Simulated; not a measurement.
antiNiAs-structured ZrN

Level of theory: DFT, PBE, scalar-relativistic, no spin polarisation; plane waves to 420 eV with PAW datasets, Γ-centred 12×12×8 mesh, 0.05 eV Gaussian smearing; PAW files: the program's generated set soft_2.

```
Zr N
1.0
     3.19315    0.00000    0.00000
    -1.59657    2.76535    0.00000
     0.00000    0.00000    5.49274
Zr N
2 2
Direct
  0.33333 0.66667 0.25000
  0.66667 0.33333 0.75000
  0.00000 0.00000 0.00000
  0.00000 0.00000 0.50000
```

The start was a prototype's sites filled with these elements. The Crystallography Open Database lists the compound in space group Fm-3m (rock salt), so this is a trial structure.

The run above is the reference. The same cell was run again with other input settings; several of them aren't fit for production, so the rows show the settings' effect and aren't properties of the material.

```tsv
keys changed	outcome	ΔE (meV/atom)	P (GPa)	gap on the mesh (eV)	cell moment (μB)	largest force component (eV/Å)	SCF iterations	rough core-seconds	new warnings
none (reference)	converged	0.0	0.0	metal	–	0.000	–	–	–
hamiltonian.pseudopotentials: {"kind": "nc"}; scf.convergence.dr2_threshold: 1e-08; basis.xc_grid: 4	converged	–	9.8	metal	–	0.000	8	4	cutoff below recommended; stress scf threshold loose
scf.n_extra_bands: 8	converged	0.0	0.0	metal	–	0.000	6	4	–
scf.mixing.preconditioner: "local_kerker"	converged	0.0	0.0	metal	–	0.000	6	5	–
```

These changes also left energy (to 0.1 meV/atom), pressure, gap, moment and forces as in the reference: crystal.symmetry: {"detect": false} | basis.xc_grid: 1; scf.initial_density.chi_scale: 0.1.

ΔE is the energy with the smearing extrapolated to zero. It is left out where the change alters the Hamiltonian or the spin treatment. The varied runs start from atomic densities (corrected by the program's trained start where that serves), with the default search for lower states unless a row changes it.

Question: What happens with these changes: basis.ecutwfc: 420 → "25.7 Ry"; kpoints.mp_grid.grid: [12, 12, 8] → [18, 18, 12]?

Answer: outcome converged, ΔE (meV/atom) 28.5, P (GPa) 0.2, gap on the mesh (eV) metal, largest force component (eV/Å) 0.000, SCF iterations 6, rough core-seconds 12, new warnings cutoff below recommended.

Question: What happens with these changes: basis.ecutwfc: 420 → "33.1 Ry"; scf.occupations.width: 0.05 → null; scf.occupations.method: "gaussian" → "tetrahedron"?

Answer: outcome converged, ΔE (meV/atom) -1.3, P (GPa) 0.0, gap on the mesh (eV) metal, largest force component (eV/Å) 0.000, SCF iterations 6, rough core-seconds 5, new warnings band table not solved further; tetrahedron derivatives may miss energy slope.

Changing scf.mixing.preconditioner only steers the path to self-consistency, so the energy stays within 0.5 meV/atom.

Other pseudopotential files need their own cutoff; where it is too low, pressure and moments show the cutoff and not the files.

1 further run (cut off, refused for memory, with changed atoms or starts, or in doubt) is left out.

Hardware used for the timed runs behind this: 2 threads of Arm Neoverse V2. The hosts were shared, and the program was a development build.
